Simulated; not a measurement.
Level of theory: DFT PBE, scalar-relativistic, plane waves, PAW. All cells share a 420 eV cutoff and Γ-centred k meshes spaced at most about 0.3 Å⁻¹ (about 0.25 or finer for metals, 2π included). No spin polarisation.

These are static total energies at zero pressure.

Compare these two cells of YMg2CdSe, each relaxed at this level.

A.

Space group P3m1 (No. 156). a = 4.349 Å, b = 4.349 Å, c = 7.795 Å, α = 90.00°, β = 90.00°, γ = 120.00°
| atom | site | symmetry | x | y | z |
| --- | --- | --- | --- | --- | --- |
| Y | 1a | 3m. | 0.0000 | 0.0000 | 0.0304 |
| Mg | 1c | 3m. | 0.6667 | 0.3333 | 0.4141 |
| Mg | 1b | 3m. | 0.3333 | 0.6667 | 0.6633 |
| Cd | 1c | 3m. | 0.6667 | 0.3333 | 0.7914 |
| Se | 1b | 3m. | 0.3333 | 0.6667 | 0.2500 |

B.

Space group P4/mmm (No. 123). a = 3.948 Å, b = 3.948 Å, c = 8.086 Å, α = 90.00°, β = 90.00°, γ = 90.00°
```
atom  site  symmetry       x       y       z
   Y    1c     4/mmm  0.5000  0.5000  0.0000
  Mg    2g       4mm  0.0000  0.0000  0.6741
  Cd    1d     4/mmm  0.5000  0.5000  0.5000
  Se    1a     4/mmm  0.0000  0.0000  0.0000
```

Task: Which form is favoured at zero pressure, and by what margin per atom?

Result: B is lower, by 60 meV/atom. A has space group P3m1 (No. 156), 25.5 Å³/atom and no gap on its mesh; B has space group P4/mmm (No. 123), 25.2 Å³/atom and no gap. Counting Cd, Mg or Y atoms around Se (for each partner element, those within 1.25 times its shortest distance or 1.15 times the sum of covalent radii, where it is the nearest in units of that sum or under 1.3; a plus sign parts groups by distance over the sum of covalent radii), A has Se 6+1 and B has Se 6. Both come from invented guesses. The lowest form computed isn't among them: it has space group P4mm (No. 99), 25.3 Å³/atom and lies 52 meV/atom below the best shown.

A magnetic state wasn't ruled out in cells without spin, among them P3m1, P4/mmm. Cells relaxed within their symmetry can be saddle points. Some types were kept out of the candidates beforehand, so the set may lack a known form.
